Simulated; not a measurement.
A single-point calculation of HfO2 in the borrowed SiO2 type (No. 122) with a plane-wave code, at the level r2SCAN+rVV10. The cell was relaxed beforehand with r2SCAN+rVV10.

The input:
```yaml
crystal:
  lattice:
    - [-3.1652436166, 3.1652436166, 4.4804827488]
    - [3.1652436166, -3.1652436166, 4.4804827488]
    - [3.1652436166, 3.1652436166, -4.4804827488]
  atoms:
    - { symbol: Hf, position: [0.0, 0.0, 0.0] }
    - { symbol: Hf, position: [0.75, 0.25, 0.5] }
    - { symbol: O, position: [0.375, 0.1249370105, 0.2499370105] }
    - { symbol: O, position: [0.8749370105, 0.625, 0.7499370105] }
    - { symbol: O, position: [0.8750629895, 0.125, 0.2500629895] }
    - { symbol: O, position: [0.875, 0.1250629895, 0.7500629895] }
kpoints:
  mp_grid: { grid: [6, 6, 6] }
  band_path:
    path:
      - [0.0, 0.0, 0.0]
      - [0.0, 0.0, 0.5]
      - [0.25, 0.25, 0.25]
      - [0.0, 0.5, 0.0]
      - [0.5, 0.5, -0.5]
      - [0.3747684193, 0.6252315807, -0.3747684193]
      - [-0.3747684193, 0.3747684193, 0.3747684193]
      - [-0.2495368385, 0.2495368385, 0.5]
      - [0.5, 0.5, -0.2495368385]
    npoints: 1
hamiltonian:
  xc: r2scan
  dispersion: rvv10
scf:
  occupations: { method: fermi_dirac, width: 0.03 }
  n_extra_bands: 5
output:
  forces: true
  stress: true
  eigenvalues: true
  write_density: true
  write_potential: true
  elf: true
  volumetric_format: npy
```

Run as `dft run input.yaml --threads 2 --pin off --max-ram 2211MiB --backend cpu --events-out ev --progress --plain --runs-dir out`.

**Question.** It ran on 2 threads of Arm Neoverse V1 (shared host), load about 0.3 per core. About how long did it take, and how much host memory at the peak?

**Answer.** About 41 s, with a peak of 1.1 GiB.

**Question.** What will the output look like, and what does it show?

**Answer.** Output, abridged:
```
scf.n_extra_bands = 5 over 38 filled bands (N_el = 76.0): the run solves 43 bands
Functional definition: r2SCAN+rVV10
  parameter k0 = 0.174
  parameter k1 = 0.065
  parameter a1 = 4.9479
  exchange = r2scan_x(k0 = k0, k1 = k1, a1 = a1)
  correlation = r2scan_c + rvv10(11.95, 0.0093)
Crystal: 6 atoms, lattice volume = 179.556 Å³
Basis set: ecut = 500 eV, 4573 PW (Γ)
Symmetry: 8 space group operations
Space group: I-42d (ITA 122)
k-points: 30 of 216 (time reversal used)
rVV10 density: all electrons in the spheres
preconditioner: auto → Resta (q_TF=auto, 2.364 Å⁻¹)  ε∞=2.7  [insulator: Δε(μ)=5.427 eV  σ=0.030 eV  ℏωp=23.5 eV]
SCF 1 converged in 7 iterations: F = -33743.271506 eV  dr2 = 4.74e-8
WARN: The output density's exchange-correlation potential varies sharply where the density is thin. Do not read a vacuum level from v_tot or v_xc, or from such a field of the output density. […]
Free energy (F): -33743.271506 eV
Fermi energy:    3.065344 eV
--- Stress (GPa, compression-positive) ---
        0.003793       0.000000       0.000000
        0.000000       0.003793       0.000000
        0.000000       0.000000      -0.015217
  P = ⅓ Tr σ = -0.0025 GPa (-0.025 kbar)
```
Only the leading digits can be foreseen; the rest is this run's record.

Levels at the listed points, from bands.tsv (eV from the Fermi energy, bands near the gap, counted from 0):
```tsv
# k_distance	band_33	band_34	band_35	band_36	band_37	band_38	band_39	band_40	band_41
# fermi_ev = 3.065344
# [0, 0, 0] at k_distance = 0.000000
# [0, 0, 0.5] at k_distance = 0.701823
# [0.25, 0.25, 0.25] at k_distance = 1.052410
# [0, 0.5, 0] at k_distance = 1.548674
# [0.5, 0.5, -0.5] at k_distance = 2.156283
# [0.3747684193, 0.6252315807, -0.3747684193] at k_distance = 2.404874
# [-0.3747684193, 0.3747684193, 0.3747684193] at k_distance = 3.263367
# [-0.2495368385, 0.2495368385, 0.5] at k_distance = 3.511959
# [0.5, 0.5, -0.2495368385] at k_distance = 4.370451
# levels_relative_to = fermi_ev
0.000	-3.237	-3.237	-2.538	-2.537	-2.537	2.436	3.483	3.484	4.522
0.702	-3.767	-3.577	-3.577	-2.738	-2.738	4.238	4.238	5.132	5.132
1.052	-3.891	-3.234	-3.234	-2.912	-2.912	4.398	4.398	5.163	5.163
1.549	-3.674	-3.674	-2.909	-2.909	-2.535	4.018	4.019	4.074	4.286
2.156	-3.766	-3.578	-3.578	-2.737	-2.737	4.238	4.238	5.126	5.126
2.405	-3.662	-3.389	-3.237	-2.996	-2.724	4.140	4.597	5.071	5.088
3.263	-3.662	-3.389	-3.237	-2.996	-2.724	4.140	4.597	5.071	5.088
3.512	-3.892	-3.235	-3.235	-2.911	-2.911	4.398	4.398	5.162	5.162
4.370	-3.892	-3.235	-3.235	-2.911	-2.911	4.398	4.398	5.162	5.162
```
In order the rows are Γ, X, P, N, M, S, S₀, R, G.

Planar averages along the third cell vector, from rho_z.tsv and v_z.tsv (valence density with its augmentation; electrostatic potential energy of an electron, of which only differences have a meaning):

| z (Å) | ρ (e/Å³) | v_es (eV) |
| --- | --- | --- |
| 0.00 | 0.693 | 3.78 |
| 0.47 | 0.478 | 3.96 |
| 0.82 | 0.302 | 3.76 |
| 1.29 | 0.342 | 3.12 |
| 1.64 | 0.376 | 2.94 |
| 2.11 | 0.295 | 3.42 |
| 2.46 | 0.341 | 3.93 |
| 2.93 | 0.628 | 3.82 |
| 3.28 | 0.676 | 3.79 |
| 3.75 | 0.402 | 4.01 |
| 4.10 | 0.288 | 3.58 |
| 4.57 | 0.364 | 3.00 |
| 4.93 | 0.364 | 3.00 |
| 5.40 | 0.288 | 3.58 |
| 5.75 | 0.402 | 4.01 |
| 6.22 | 0.676 | 3.79 |

r2SCAN+rVV10 gives a direct gap of 4.97 eV at Γ. The mean stress is close to zero (0.00 GPa).

Simulation only: spin-unpolarised, and no claim that this is the phase found in nature.

Spin-orbit coupling is left out, which matters wherever the heavy atoms make up the band edges.
